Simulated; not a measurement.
The calculation used DFT PBE, scalar-relativistic, plane waves, PAW. All cells share a 420 eV cutoff and Γ-centred k meshes spaced at most about 0.3 Å⁻¹ (about 0.25 or finer for metals, 2π included). Collinear spin in cells that started with moments and kept them past the coarse steps, no spin elsewhere.

All energies are static (0 K, no zero-point motion).

Two forms of Si5C were relaxed alike.

1. (site moments under 0.1 μB)

```xyz
6
Lattice="4.6979 0.0000 0.0000 -2.3490 4.0685 0.0000 0.0000 0.0000 4.7349" Properties=species:S:1:pos:R:3 pbc="T T T"
Si    2.3490    0.0000    2.3675
Si    1.1745    2.0343    2.3675
Si   -1.1745    2.0343    2.3675
Si    0.0000    2.7124    0.0000
Si    2.3490    1.3562    0.0000
C     0.0000    0.0000    0.0000
```

2. (no spin)

```xyz
6
Lattice="0.0000 3.5055 3.5055 3.5055 0.0000 3.5055 3.5055 3.5055 0.0000" Properties=species:S:1:pos:R:3 pbc="T T T"
Si    5.2582    5.2582    5.2582
Si    4.3848    2.6261    4.3848
Si    4.3848    4.3848    2.6261
Si    2.6261    2.6261    2.6261
Si    2.6261    4.3848    4.3848
C     0.0000    0.0000    0.0000
```

Problem. Which form is favoured at zero pressure, and by what margin per atom?

Solution. Cell 1 is lower, by 18 meV/atom. Cell 1 has space group P6/mmm (No. 191), 15.1 Å³/atom and no gap on its mesh; cell 2 has space group F-43m (No. 216), 14.4 Å³/atom and no gap. Counting Si atoms around C (those within 1.25 times the shortest such distance or 1.15 times the sum of covalent radii; a plus sign parts nearer from farther groups; the shortest distance is added where it is long for a bond), cell 1 has C 6+12 from 2.7 Å and cell 2 has C 16 from 2.9 Å. Cell 1 holds Si–Si nets (shortest 2.35 Å); cell 2 holds Si–Si bonds in all directions (shortest 2.47 Å). The lower one is the more open, so pressure narrows the difference. Even the lower one lies +1.38 eV/atom against the reference forms of the elements (uncorrected), so neither is stable at this level. In cell 1, Si on a site of symmetry mmm has 4 Si at 2.35 Å and 4 Si at 2.73 Å; Si on a site of symmetry -6m2 is surrounded by 3 C at 2.71 Å and 9 Si at 2.71–2.73 Å; C has 6 Si at 2.71 Å (long contacts). In cell 2, around Si on a site of symmetry -43m lie 12 Si at 2.91 Å and 4 C at 3.04 Å; around Si on a site of symmetry 3m lie 6 Si at 2.47–2.49 Å, 3 C at 2.91 Å and 3 Si at 2.91 Å; around C lie 16 Si at 2.91–3.04 Å (long contacts). Both come from invented guesses. A third cell relaxed alike, in P2_1, lies 0.97 eV/atom below the lower of the two; the P6/mmm cell fell into it when its atoms were moved at random.

Cells relaxed within their symmetry can be saddle points; a later kick test found a lower structure for Si5C P6/mmm.

Timing: 3 of the runs behind this (PBE cell relaxation; inputs of 6 to 12 atoms) needed 9.6 s to 2.5 min of wall time each, on one thread of AMD EPYC 9B45 (Zen 5). Launch command: `dft run input.yaml --threads 1 --pin off --max-ram 2560MiB --backend cpu --events-out ev --progress --plain --runs-dir out`. The hosts were shared, and the program was a development build.
